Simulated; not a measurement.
SbRu under compression and expansion

Space group Fm-3m (No. 225). a = 5.388 Å, b = 5.388 Å, c = 5.388 Å, α = 90.00°, β = 90.00°, γ = 90.00°
```
atom  site  symmetry       x       y       z
  Ru    4a      m-3m  0.0000  0.0000  0.0000
  Sb    4b      m-3m  0.5000  0.0000  0.0000
```

The runs use the primitive cell with vectors (0.000, 2.694, 2.694), (2.694, 0.000, 2.694), (2.694, 2.694, 0.000) Å, to which the k mesh refers.

The structure comes from a relaxation in the same program, started in the rocksalt type, and has space group Fm-3m. Whether it is a known phase or the ground state wasn't checked.

Spin polarisation is left out, and whether a magnetic state lies lower isn't shown here.

No spin–orbit coupling, which matters for the heavy atoms here.

Methods: DFT, PBE, all-electron LAPW, scalar-relativistic; DFT, PBE, PAW with the program's default frozen-core files, scalar-relativistic.

For LAPW: a Γ-centred 12×12×12 k mesh, Fermi–Dirac smearing of 0.08 eV, basis error target 0.5 meV/atom, no spin polarisation. PAW takes a cutoff of 420 eV at this cell. The runs share mesh, smearing and spin set-up. Plane-wave (PAW) pressures include the program's estimate of the Pulay term.

The cell above is scaled evenly, with fractional coordinates and shape held.

```csv
V/V(cell),V (Å³/atom),"P, LAPW (GPa)","P, PAW (GPa)"
0.9500,18.580,7.84,7.85
0.9750,19.068,3.65,3.65
1.0000,19.557,0.03,0.03
1.0250,20.046,?,?
1.0500,20.535,-5.79,-5.79
```

Q: Fill in the row V/V(cell) = 1.0250.

A: P, LAPW (GPa) = -3.10, P, PAW (GPa) = -3.10.

Q: What do Birch–Murnaghan fits to the pressures give?

A: LAPW: V0 = 19.56 Å³/atom, B0 = 134 GPa, B0′ = 4.9; PAW: V0 = 19.56 Å³/atom, B0 = 134 GPa, B0′ = 4.9.

PAW's V0 lies 0.00 % from the all-electron value and its B0 0.1 %. Symmetry fixes shape and coordinates here, so this is the relaxed modulus.

Run times: 10 timed runs behind this (inputs of 2 atoms) took 4.8 to 55 s of wall time each (median 23 s), on one thread of Arm Neoverse V1. Launch command: `dft run input.yaml --threads 1 --pin off --max-ram 2048MiB --backend cpu --events-out ev --progress --plain --runs-dir out`. The hosts were shared, and the program was a development build.
